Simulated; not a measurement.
System: WBr₄, a cell derived from the structure in space group 12 by a strain and random displacements, 10 atoms in the cell.

Method: PBE, all-electron LAPW, scalar-relativistic with a first-order correction to Dirac's equation for the inner shells, point nucleus in a development build.

k-mesh 2×2×2 Γ-centred; Fermi–Dirac smearing of 0.15 eV; no spin polarisation; no spin–orbit coupling.

```xyz
10
Lattice="-0.0245 -6.7435 -0.0523 -6.1072 -3.3941 -0.0600 -0.6476 -3.4240 -6.3916" Properties=species:S:1:pos:R:3:forces:R:3 pbc="T T T" pressure_GPa=8.91
W    -0.8142   -9.5395   -4.9778    0.7518    0.5971   -0.5119
W    -0.7392   -5.5416   -4.8795    0.4949   -0.1138   -0.5800
Br   -4.9182   -9.3147   -0.6489    0.4292    0.3017   -0.5129
Br   -2.2432   -9.1943   -3.1273   -0.7198   -0.4504    1.4049
Br   -2.1879   -5.8901   -3.0798   -1.0995    0.3636    1.8218
Br   -4.8859   -5.7610   -0.5139    0.8966   -0.2004   -1.2889
Br   -2.3294   -4.2449   -6.1281   -1.7925    0.5094   -1.0516
Br   -5.1876   -7.4991   -3.8632    0.8634   -0.1077    1.0019
Br   -5.5056  -10.8807   -4.0554    0.8066   -0.8122    0.6170
Br   -2.1439   -7.5217   -5.9151   -0.6306   -0.0871   -0.9003
```

Forces are in eV/Å.

* Largest force: 2.159 eV/Å on Br5

The k-mesh is coarse, so these values belong to this mesh and can lie far from the converged ones.
